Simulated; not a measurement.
input.yaml

```yaml
crystal:
  lattice:
    - [0.0, 2.031272469, 2.031272469]
    - [2.031272469, 0.0, 2.031272469]
    - [2.031272469, 2.031272469, 0.0]
  atoms:
    - { symbol: Zn, position: [0.0, 0.0, 0.0] }
hamiltonian:
  xc: blyp
  pseudopotentials:
    kind: paw
    paw:
      Zn: "pseudopotentials/Zn.paw"
basis:
  ecutwfc: 420
  fft_grid_basis: typed
kpoints:
  mp_grid: { grid: [15, 15, 15], shift: [0, 0, 0] }
magnetization:
  spin_polarized: false
scf:
  occupations: { method: fermi_dirac, width: 0.1 }
  lower_state_search: "off"
output:
  stress: true
```

Terminal output

```
Engine: dft, aarch64-unknown-linux-gnu
Pseudopotentials: kind: paw
Pseudopotential: Zn, paw, valence charge 12, recommended cutoff 420 eV (normal) 
Functional definition: BLYP
  parameter beta = 0.0042
  parameter a = 0.04918
  parameter b = 0.132
  parameter c = 0.2533
  parameter d = 0.349
  exchange = b88_x(beta = beta)
  correlation = lyp_c(a = a, b = b, c = c, d = d)
Crystal: 1 atoms, lattice volume = 16.762 Å³
Basis set: ecut = 420 eV, 331 PW (Γ), exchange–correlation on 40×40×40 points (8 copies of the dense FFT grid, shifted against one another)
Bands: 10, of which v1, the nominal top of the filled ones, is band 6 counted from 1 (5 counted from 0)
Symmetry: 48 space group operations
Space group: Fm-3m (ITA 225), of the structure as read, at distance tolerance 2.6e-5 Å
k-points: 120 of 3375
Non-local potential: Zn, projectors of the file, l = 0: 2, l = 1: 2, l = 2: 3, l = 3: 1
PAW form: soft (Blöchl's): semilocal exchange-correlation on the pseudo side does not see the compensation charge
PAW frozen core: Zn, regenerated for the run's functional, and the local potential with it (the file was generated under x = pbe(κ = 0.804, μ = 0.2195149727645171), c = pbe(β = 0.06672455060314922))
PAW one-centre angular grid: Zn, 590 points (default); XC on 64 Gauss nodes
Initial density: superposition of atomic densities (neutral atoms: chi_scale 0, normalization atom), corrected by the library's trained network
Initial wavefunctions: pseudopotential atomic-orbital guess
Functional: x = b88, c = lyp
SCF iter   1: F=—  HF=-3328.404924 eV  |F-HF|=—  |Δ(HF+E_count)|=         —  Δρ=6.75e-3  dr2=8.18e-3  ethr=1.77e-3  ⟨swp⟩=4.8  Hψ=7659  notcnv=0
SCF iter   2: F=—  HF=-3328.404919 eV  |F-HF|=—  |Δ(HF+E_count)|=   5.06e-6  Δρ=5.81e-3  dr2=2.02e-3  ethr=6.81e-5  ⟨swp⟩=1.8  Hψ=2645  notcnv=0
SCF iter   3: F=—  HF=-3328.404598 eV  |F-HF|=—  |Δ(HF+E_count)|=   3.21e-4  Δρ=1.79e-3  dr2=5.89e-4  ethr=1.68e-5  ⟨swp⟩=2.0  Hψ=1964  notcnv=0
SCF iter   4: F=—  HF=-3328.404561 eV  |F-HF|=—  |Δ(HF+E_count)|=   3.61e-5  Δρ=3.45e-4  dr2=1.23e-5  ethr=4.90e-6  ⟨swp⟩=2.5  Hψ=1959  notcnv=0
SCF iter   5: F=—  HF=-3328.404572 eV  |F-HF|=—  |Δ(HF+E_count)|=   1.09e-5  Δρ=2.12e-4  dr2=4.39e-6  ethr=1.02e-7  ⟨swp⟩=2.0  Hψ=1923  notcnv=0
SCF iter   6: F=—  HF=-3328.404571 eV  |F-HF|=—  |Δ(HF+E_count)|=   1.34e-6  Δρ=3.69e-5  dr2=1.34e-7  ethr=3.66e-8  ⟨swp⟩=2.7  Hψ=1977  notcnv=0
SCF iter   7: F=-3328.404571 eV  HF=-3328.404571 eV  |F-HF|=6.81e-10  |Δ(HF+E_count)|=   4.21e-8  Δρ=2.90e-6  dr2=8.08e-10  ethr=8.33e-10  ⟨swp⟩=4.0  Hψ=3815  notcnv=0
SCF 1 converged in 7 iterations: F = -3328.404571 eV  dr2 = 8.08e-10
SCF converged after 7 iterations
Free energy (F): -3328.404571 eV
Harris-Foulkes:  -3328.404571 eV  (|F-HF|=6.81e-10)
Internal energy: -3328.393092 eV  (E = F + TS)
E sigma→0 (E₀):  -3328.398831 eV
Entropy (-TS):   -0.011479 eV (-11.479 meV/atom)
Fermi energy:    9.985651 eV
--- Per-component energies (eV) ---
  E_band       = 39.081735
  E_kinetic    = 130.903157
  E_local      = -1592.940498  (includes V_loc(G=0)·N_el)
  E_nonlocal   = 608.462131
  E_hartree    = 667.552926
  E_xc         = -135.910792
  E_vxc        = -50.593756  (∫ρ·V_xc dr)
  E_paw        = -1836.322512  (= ΣΔE_a)
  E_vpaw       = -391.856230  (= ΣTr[D̂ρ^β])
  E_aug_tail   = -0.000402  (compensation charges beyond the density's cutoff)
  E_ewald      = -1170.071480
  E_core_change = -0.065622  (= ΣΔE_core)
  E_smearing   = -0.011479  (= −TS)
  E_closure    = 0.000000  (closes the sum)
  Σ components = -3328.404571   (vs F -3328.404571, Δ=0.00e0)
--- Stress (GPa, compression-positive) ---
        0.201036      -0.000000      -0.000000
       -0.000000       0.201036       0.000000
       -0.000000       0.000000       0.201036
  P = ⅓ Tr σ = 0.2010 GPa (2.010 kbar)
```

Launched by

```sh
dft run input.yaml --threads 2 --pin off --max-ram 5120MiB --backend cpu --events-out ev --progress --plain --runs-dir out
```

On 2 threads of Arm Neoverse V1 (shared host) this took about 0.8 s of wall time and 1.4 s of CPU time.
